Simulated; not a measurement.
# TaTe2: LAPW beside PAW

The same cell of TaTe2 is computed with all-electron LAPW, PAW with frozen cores and all-electron PAW on datasets made for the crystal, to set the results side by side.

Method: DFT PBE, scalar-relativistic.

1 further run of the same task is left out (set aside as unsound or not needed).

### 1 Starting point

The structure is trigonal, space group P-3m1 (No. 164). Conventional cell: a = 3.701 Å, b = 3.701 Å, c = 7.441 Å, α = 90.00°, β = 90.00°, γ = 120.00°. Around Ta (site symmetry -3m) lie 6 Te at 2.81 Å. Te (site symmetry 3m) is surrounded by 3 Ta at 2.81 Å.

Structure file:

```xyz
3
Lattice="3.7009 0.0000 0.0000 -1.8505 3.2051 0.0000 0.0000 0.0000 7.4412" Properties=species:S:1:pos:R:3 pbc="T T T"
Ta    0.0000    0.0000    0.0000
Te    0.0000    2.1367    1.8235
Te    1.8505    1.0684    5.6177
```

The structure (CdI2 type) was typed from a prototype and relaxed by PAW; whether it is the ground state wasn't tested.

Atoms are numbered in the order of the input: Ta1, Te2, Te3.

### 2 All-electron LAPW

input.yaml reads:

```yaml
crystal:
  lattice:
    - [3.7009151276, 0.0, 0.0]
    - [-1.8504575638, 3.2050865178, 0.0]
    - [0.0, 0.0, 7.4412410145]
  atoms:
    - { symbol: Ta, position: [0.0, 0.0, 0.0] }
    - { symbol: Te, position: [0.3333333333, 0.6666666667, 0.245052448] }
    - { symbol: Te, position: [0.6666666667, 0.3333333333, 0.754947552] }
kpoints:
  mp_grid: { grid: [12, 12, 7] }
  band_path:
    path:
      - [0.0, 0.0, 0.0]
      - [0.5, 0.0, 0.0]
      - [0.3333333333, 0.3333333333, 0.0]
      - [0.0, 0.0, 0.0]
      - [0.0, 0.0, 0.5]
      - [0.5, 0.0, 0.5]
      - [0.3333333333, 0.3333333333, 0.5]
      - [0.0, 0.0, 0.5]
      - [0.5, 0.0, 0.5]
    npoints: 8
scf:
  occupations: { method: fermi_dirac, width: 0.05 }
hamiltonian:
  xc: pbe
  pseudopotentials: { kind: all_electron, lapw: { basis_error: 0.001 } }
output:
  forces: true
  stress: true
  eigenvalues: true
  populations: true
  dos: { projected: true, de: 0.2, e_range: [-14, 8] }
```

### 3 PAW with frozen cores

Edit input.yaml of step 2 so:

```diff
@@ -27,3 +27,3 @@
   xc: pbe
-  pseudopotentials: { kind: all_electron, lapw: { basis_error: 0.001 } }
+  pseudopotentials: { kind: paw }
 output:
@@ -32,3 +32,5 @@
   eigenvalues: true
+  efg: { contact_densities: true }
   populations: true
+  bader: true
   dos: { projected: true, de: 0.2, e_range: [-14, 8] }
```

### 4 All-electron PAW on datasets made for the crystal

Edit input.yaml of step 3 so:

```diff
@@ -27,3 +27,3 @@
   xc: pbe
-  pseudopotentials: { kind: paw }
+  pseudopotentials: { kind: all_electron, datasets: crystal }
 output:
@@ -33,4 +33 @@
   efg: { contact_densities: true }
-  populations: true
-  bader: true
-  dos: { projected: true, de: 0.2, e_range: [-14, 8] }
```

(Steps that only read results are left out.)

What does the calculation give? Wanted: pressure; gap; largest force; Bader charges.

**Answer**, as computed:

| quantity | value |
| --- | --- |
| pressure | LAPW 0.06, PAW 0.03, crystal datasets 0.06 GPa |
| gap (LAPW) | none |
| largest force | LAPW 0.006, PAW 0.002, crystal datasets 0.006 eV/Å |
| Bader charges (PAW) | Ta1 +1.20, Te2 -0.60 e |

What this shows: The pressure is within half a GPa of zero, so the volume is close to equilibrium at this level. The count of 85 electrons in bands leaves a band partly filled, so there is no gap. Within 0.3 eV of the Fermi level the largest projected share is Ta 5d (72 %). The projection holds only the free atom's occupied shells (Ta 6s, Ta 5d, Te 5s, Te 5p in this range). The field gradient at Ta1, the largest by crystal datasets, is -20.50 by PAW and -19.93 by crystal datasets (10²¹ V/m²), within 5 %. No spin–orbit coupling: at heavy atoms the gradients can be off by tens of per cent for that reason. PAW lies -0.03 GPa from LAPW in pressure. The price, with the outputs that each input asks for: 2.2 min for LAPW against 43 s for PAW, about 3 to one. Spin-orbit coupling is left out, though the cell holds Ta; in elements this heavy it can shift bands and gaps by tenths of an eV.

Run times: 3 timed runs behind this (inputs of 3 atoms) took 43 s to 2.2 min of wall time each, on one thread (processor not recorded). The program was a development build.
